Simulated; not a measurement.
An input:

```yaml
crystal:
  lattice:
    - [2.750352965, 0.0, 0.0]
    - [0.0, 2.750352965, 0.0]
    - [0.0, 0.0, 2.750352965]
  atoms:
    - { symbol: Al, position: [0.0, 0.0, 0.0] }
hamiltonian:
  xc: blyp
  pseudopotentials:
    kind: paw
    paw:
      Al: "pseudopotentials/Al.paw"
basis:
  ecutwfc: 420
  fft_grid_basis: typed
kpoints:
  mp_grid: { grid: [13, 13, 13], shift: [0, 0, 0] }
magnetization:
  spin_polarized: false
scf:
  occupations: { method: fermi_dirac, width: 0.1 }
  lower_state_search: "off"
output:
  stress: true
```

and its output:

```
Engine: dft, aarch64-unknown-linux-gnu
Pseudopotentials: kind: paw
Pseudopotential: Al, paw, valence charge 3, recommended cutoff 420 eV (normal) 
Functional definition: BLYP
  parameter beta = 0.0042
  parameter a = 0.04918
  parameter b = 0.132
  parameter c = 0.2533
  parameter d = 0.349
  exchange = b88_x(beta = beta)
  correlation = lyp_c(a = a, b = b, c = c, d = d)
Crystal: 1 atoms, lattice volume = 20.805 Å³
Basis set: ecut = 420 eV, 437 PW (Γ), exchange–correlation on 40×40×40 points (8 copies of the dense FFT grid, shifted against one another)
Bands: 6, of which v1, the nominal top of the filled ones, is band 2 counted from 1 (1 counted from 0)
Symmetry: 48 space group operations
Space group: Pm-3m (ITA 221), of the structure as read, at distance tolerance 2.8e-5 Å
k-points: 84 of 2197
Non-local potential: Al, projectors of the file, l = 0: 2, l = 1: 2, l = 2: 1
PAW form: soft (Blöchl's): semilocal exchange-correlation on the pseudo side does not see the compensation charge
PAW frozen core: Al, regenerated for the run's functional, and the local potential with it (the file was generated under x = pbe(κ = 0.804, μ = 0.2195149727645171), c = pbe(β = 0.06672455060314922))
PAW one-centre angular grid: Al, 110 points (default); XC on 64 Gauss nodes
Initial density: superposition of atomic densities (neutral atoms: chi_scale 0, normalization atom), corrected by the library's trained network
Initial wavefunctions: pseudopotential atomic-orbital guess
Functional: x = b88, c = lyp
SCF iter   1: F=—  HF=-540.327348 eV  |F-HF|=—  |Δ(HF+E_count)|=         —  Δρ=3.92e-3  dr2=4.94e-3  ethr=1.77e-3  ⟨swp⟩=4.9  Hψ=4625  notcnv=0
SCF iter   2: F=—  HF=-540.325934 eV  |F-HF|=—  |Δ(HF+E_count)|=   1.41e-3  Δρ=1.67e-3  dr2=8.93e-4  ethr=1.65e-4  ⟨swp⟩=1.0  Hψ=1176  notcnv=0
SCF iter   3: F=—  HF=-540.325650 eV  |F-HF|=—  |Δ(HF+E_count)|=   2.84e-4  Δρ=5.53e-5  dr2=6.43e-7  ethr=2.98e-5  ⟨swp⟩=1.9  Hψ=630  notcnv=0
SCF iter   4: F=—  HF=-540.325638 eV  |F-HF|=—  |Δ(HF+E_count)|=   1.21e-5  Δρ=8.33e-6  dr2=7.26e-9  ethr=2.14e-8  ⟨swp⟩=2.4  Hψ=656  notcnv=0
iter 5 did not close the SCF: its close was put off for the readings that it lacked (scf_convergence_deferred on its scf_iter line)
SCF iter   5: F=-540.325638 eV  HF=-540.325638 eV  |F-HF|=8.92e-11  |Δ(HF+E_count)|=   3.08e-8  Δρ=5.43e-7  dr2=4.42e-11  ethr=2.42e-10  ⟨swp⟩=2.0  Hψ=642  notcnv=0
SCF iter   6: F=-540.325638 eV  HF=-540.325638 eV  |F-HF|=0.00e0  |Δ(HF+E_count)|=  1.02e-10  Δρ=1.93e-8  dr2=5.32e-14  ethr=1.47e-12  ⟨swp⟩=1.0  Hψ=1399  notcnv=0
SCF 1 converged in 6 iterations: F = -540.325638 eV  dr2 = 5.32e-14
SCF converged after 6 iterations
Free energy (F): -540.325638 eV
Harris-Foulkes:  -540.325638 eV  (|F-HF|=0.00e0)
Internal energy: -540.305228 eV  (E = F + TS)
E sigma→0 (E₀):  -540.315433 eV
Entropy (-TS):   -0.020410 eV (-20.410 meV/atom)
Fermi energy:    5.779778 eV
--- Per-component energies (eV) ---
  E_band       = 6.409488
  E_kinetic    = 20.821345
  E_local      = 2.934150  (includes V_loc(G=0)·N_el)
  E_nonlocal   = 11.617920
  E_hartree    = 0.584268
  E_xc         = -37.538731
  E_vxc        = -26.062025  (∫ρ·V_xc dr)
  E_paw        = -471.889425  (= ΣΔE_a)
  E_vpaw       = -4.070435  (= ΣTr[D̂ρ^β])
  E_aug_tail   = -0.000003  (compensation charges beyond the density's cutoff)
  E_ewald      = -66.846820
  E_core_change = 0.012067  (= ΣΔE_core)
  E_smearing   = -0.020410  (= −TS)
  E_closure    = 0.000000  (closes the sum)
  Σ components = -540.325638   (vs F -540.325638, Δ=0.00e0)
--- Stress (GPa, compression-positive) ---
        1.772140       0.000000       0.000000
       -0.000000       1.772140       0.000000
        0.000000      -0.000000       1.772140
  P = ⅓ Tr σ = 1.7721 GPa (17.721 kbar)
```

Time and hardware: the BLYP equation of state behind this took 0.57 s (wall time) on 2 threads of Arm Neoverse V1. The host was shared, so the time is rough. The program was a development build.
